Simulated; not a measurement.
All numbers below come from DFT PBE, scalar-relativistic, plane waves, PAW. All cells share a 420 eV cutoff and Γ-centred k meshes spaced at most about 0.3 Å⁻¹ (about 0.25 or finer for metals, 2π included). No spin polarisation.

Temperature and zero-point effects are left out.

Question: Order these relaxed structures of MgHgBr₃ by energy, lowest first, with the energy over the lowest of them.
A.

Space group Pm-3m (No. 221). a = 5.295 Å, b = 5.295 Å, c = 5.295 Å, α = 90.00°, β = 90.00°, γ = 90.00°
```json
{"atom": "Mg", "site": "1b", "symmetry": "m-3m", "x": "0.5000", "y": "0.5000", "z": "0.5000"}
{"atom": "Hg", "site": "1a", "symmetry": "m-3m", "x": "0.0000", "y": "0.0000", "z": "0.0000"}
{"atom": "Br", "site": "3c", "symmetry": "4/mm.m", "x": "0.5000", "y": "0.0000", "z": "0.5000"}
```

B.

Space group P4mm (No. 99). a = 5.045 Å, b = 5.045 Å, c = 7.978 Å, α = 90.00°, β = 90.00°, γ = 90.00°
```csv
atom,site,symmetry,x,y,z
Mg,1a,4mm,0.0000,0.0000,0.3042
Hg,1b,4mm,0.5000,0.5000,0.6726
Br,2c,2mm.,0.0000,0.5000,0.3929
Br,1b,4mm,0.5000,0.5000,0.0100
```

C.

Space group P-62m (No. 189). a = 7.667 Å, b = 7.667 Å, c = 5.423 Å, α = 90.00°, β = 90.00°, γ = 120.00°
```
atom  site  symmetry       x       y       z
  Mg    1b      -62m  0.0000  0.0000  0.5000
  Hg    1a      -62m  0.0000  0.0000  0.0000
  Br    3f       m2m  0.3365  0.0000  0.0000
```

D.

Space group Pm-3m (No. 221). a = 5.538 Å, b = 5.538 Å, c = 5.538 Å, α = 90.00°, β = 90.00°, γ = 90.00°
```tsv
atom	site	symmetry	x	y	z
Mg	1b	m-3m	0.5000	0.5000	0.5000
Hg	1a	m-3m	0.0000	0.0000	0.0000
Br	3d	4/mm.m	0.5000	0.0000	0.0000
```

Answer: A (0 meV/atom), B (143 meV/atom), D (487 meV/atom), C (585 meV/atom). Forms: A cubic perovskite type, Pm-3m; B P4mm; D cubic perovskite type, Pm-3m; C P-62m. Counting Br atoms around Hg and Mg (those within 1.25 times the shortest such distance or 1.15 times the sum of covalent radii; the shortest distance is added where it is long for a bond): A has Mg 6, Hg 12 from 3.7 Å; B has Mg 4, Hg 1; D has Mg 12 from 3.9 Å, Hg 6; C has Mg 6 from 3.7 Å, Hg 3. All come from invented guesses.

Weakly bound directions are ill-defined at this level, which has no dispersion term (P4mm, P-62m), and this can change margins and order among such cells. Spin–orbit coupling, which can matter for Hg, is left out. In Pm-3m at 29.7 Å³/atom, P4mm, Pm-3m at 34.0 Å³/atom, P-62m an odd number of electrons in the primitive cell allows no gap without spin; a larger cell or a magnetic state could open one. Cells relaxed within their symmetry can be saddle points. Some candidate types were left out of the draw beforehand, so a known form may be missing.
